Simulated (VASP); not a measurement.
The system is HoS.

```xyz
2
Lattice="0.0000 3.0058 3.0058 3.0058 0.0000 3.0058 3.0058 3.0058 0.0000" Properties=species:S:1:pos:R:3 pbc="T T T"
Ho    0.0000    0.0000    0.0000
S     1.5029    1.5029    1.5029
```

The cell comes from a database or a generator and needn't be the stable form of this composition.

Base run:

| Property | Result |
| --- | --- |
| Program | VASP 6.6.1 |
| Functional | PBE |
| Potentials or basis | VASP PAW PBE potentials, release 64 (Ho, S) |
| Cutoff | 520 eV |
| k mesh | 6 × 6 × 6 |
| Occupations | gaussian, width 0.05 eV |
| Spin | collinear spin, ferromagnetic start |
| Starting moments | [4.0, 0.0] μB |
| Fixed moment | 1 μB |
| Hubbard terms | Ho f U = 4 eV |

Its results: pressure 6.6 GPa; net moment 1.00 μB per cell; site moments Ho +1.44; S +0.01 μB.

Question: The run is repeated on the same cell with these changes: fixed moment from 1 μB to none; further incar settings from ALGO = Normal; EDIFF = 1e-06; NBANDS = 24 to ALGO = Normal; EDIFF = 1e-06. What comes out?

Answer: Pressure 4.7 GPa; net moment 3.77 μB per cell; site moments Ho +3.75; S -0.02 μB.

Caveats: the magnetic or orbital state may not be the lowest; the moment is held away from its start (some runs); the total moment is fixed, so each spin has its own Fermi level (some runs).

Run times: of two timed runs behind this (PBE+U single point; inputs of 2 atoms), the shorter needed 45 s of wall time and the longer 1.7 min, on one MPI rank of Intel Xeon Platinum 8559C (Emerald Rapids). Launch command: `mpirun -np 1 vasp_std > vasp.out`. The hosts were shared, so the times are rough.
